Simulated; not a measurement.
input.yaml

```yaml
crystal:
  lattice:
    - [2.5625371407, 0.0, 0.0]
    - [0.0, 2.5625371407, 0.0]
    - [0.0, 0.0, 2.5625371407]
  atoms:
    - { symbol: Os, position: [0.0, 0.0, 0.0] }
hamiltonian:
  xc: blyp
  pseudopotentials:
    kind: paw
    paw:
      Os: "pseudopotentials/Os.paw"
basis:
  ecutwfc: 420
  fft_grid_basis: typed
kpoints:
  mp_grid: { grid: [14, 14, 14], shift: [0, 0, 0] }
magnetization:
  spin_polarized: false
scf:
  occupations: { method: fermi_dirac, width: 0.1 }
  lower_state_search: "off"
output:
  stress: true
```

Output

```
Engine: dft, x86_64-unknown-linux-gnu
Pseudopotentials: kind: paw
Pseudopotential: Os, paw, valence charge 16, recommended cutoff 420 eV (normal) 
Functional definition: BLYP
  parameter beta = 0.0042
  parameter a = 0.04918
  parameter b = 0.132
  parameter c = 0.2533
  parameter d = 0.349
  exchange = b88_x(beta = beta)
  correlation = lyp_c(a = a, b = b, c = c, d = d)
Crystal: 1 atoms, lattice volume = 16.827 Å³
Basis set: ecut = 420 eV, 341 PW (Γ), exchange–correlation on 36×36×36 points (8 copies of the dense FFT grid, shifted against one another)
Bands: 12, of which v1, the nominal top of the filled ones, is band 8 counted from 1 (7 counted from 0)
Symmetry: 48 space group operations
Space group: Pm-3m (ITA 221), of the structure as read, at distance tolerance 2.6e-5 Å
k-points: 120 of 2744
Non-local potential: Os, projectors of the file, l = 0: 3, l = 1: 2, l = 2: 2, l = 3: 1
PAW form: soft (Blöchl's): semilocal exchange-correlation on the pseudo side does not see the compensation charge
PAW frozen core: Os, regenerated for the run's functional, and the local potential with it (the file was generated under x = pbe(κ = 0.804, μ = 0.2195149727645171), c = pbe(β = 0.06672455060314922))
PAW one-centre angular grid: Os, 590 points (default); XC on 64 Gauss nodes
Initial density: superposition of atomic densities (neutral atoms: chi_scale 0, normalization atom), corrected by the library's trained network
Initial wavefunctions: pseudopotential atomic-orbital guess
Functional: x = b88, c = lyp
SCF iter   1: F=—  HF=-11408.233663 eV  |F-HF|=—  |Δ(HF+E_count)|=         —  Δρ=1.32e-2  dr2=3.54e-2  ethr=1.77e-3  ⟨swp⟩=5.0  Hψ=7761  notcnv=0
SCF iter   2: F=—  HF=-11408.225284 eV  |F-HF|=—  |Δ(HF+E_count)|=   8.38e-3  Δρ=7.03e-3  dr2=1.01e-2  ethr=2.21e-4  ⟨swp⟩=1.0  Hψ=2402  notcnv=0
SCF iter   3: F=—  HF=-11408.222325 eV  |F-HF|=—  |Δ(HF+E_count)|=   2.96e-3  Δρ=5.37e-4  dr2=3.92e-5  ethr=6.29e-5  ⟨swp⟩=2.1  Hψ=1902  notcnv=0
SCF iter   4: F=—  HF=-11408.222353 eV  |F-HF|=—  |Δ(HF+E_count)|=   2.75e-5  Δρ=7.42e-5  dr2=4.91e-7  ethr=2.45e-7  ⟨swp⟩=2.1  Hψ=1979  notcnv=0
iter 5 did not close the SCF: its close was put off for the readings that it lacked (scf_convergence_deferred on its scf_iter line)
SCF iter   5: F=-11408.222353 eV  HF=-11408.222353 eV  |F-HF|=6.31e-10  |Δ(HF+E_count)|=   2.44e-7  Δρ=3.94e-6  dr2=9.56e-10  ethr=3.07e-9  ⟨swp⟩=2.2  Hψ=2074  notcnv=0
SCF iter   6: F=-11408.222353 eV  HF=-11408.222353 eV  |F-HF|=1.06e-10  |Δ(HF+E_count)|=   1.48e-9  Δρ=9.38e-7  dr2=1.30e-10  ethr=5.98e-12  ⟨swp⟩=1.0  Hψ=4354  notcnv=0
SCF 1 converged in 6 iterations: F = -11408.222353 eV  dr2 = 1.30e-10
SCF converged after 6 iterations
Free energy (F): -11408.222353 eV
Harris-Foulkes:  -11408.222353 eV  (|F-HF|=1.06e-10)
Internal energy: -11408.168647 eV  (E = F + TS)
E sigma→0 (E₀):  -11408.195500 eV
Entropy (-TS):   -0.053705 eV (-53.705 meV/atom)
Fermi energy:    21.380147 eV
--- Per-component energies (eV) ---
  E_band       = -130.984859
  E_kinetic    = 563.430562
  E_local      = -1046.081896  (includes V_loc(G=0)·N_el)
  E_nonlocal   = -1.656883
  E_hartree    = 419.998289
  E_xc         = -262.012867
  E_vxc        = -277.565240  (∫ρ·V_xc dr)
  E_paw        = -9041.219653  (= ΣΔE_a)
  E_vpaw       = -209.107428  (= ΣTr[D̂ρ^β])
  E_aug_tail   = -0.000096  (compensation charges beyond the density's cutoff)
  E_ewald      = -2040.781333
  E_core_change = 0.155230  (= ΣΔE_core)
  E_smearing   = -0.053705  (= −TS)
  E_closure    = 0.000000  (closes the sum)
  Σ components = -11408.222353   (vs F -11408.222353, Δ=0.00e0)
--- Stress (GPa, compression-positive) ---
       10.990998       0.000000       0.000000
       -0.000000      10.990998       0.000000
        0.000000       0.000000      10.990998
  P = ⅓ Tr σ = 10.9910 GPa (109.910 kbar)
```

Launched by

```sh
dft run input.yaml --threads 2 --pin off --max-ram 5120MiB --backend cpu --events-out ev --progress --plain --runs-dir out
```

On 2 threads of Intel(R) Xeon(R) Platinum 8488C (Sapphire Rapids) (shared host) this took about 0.82 s of wall time and 1.2 s of CPU time.
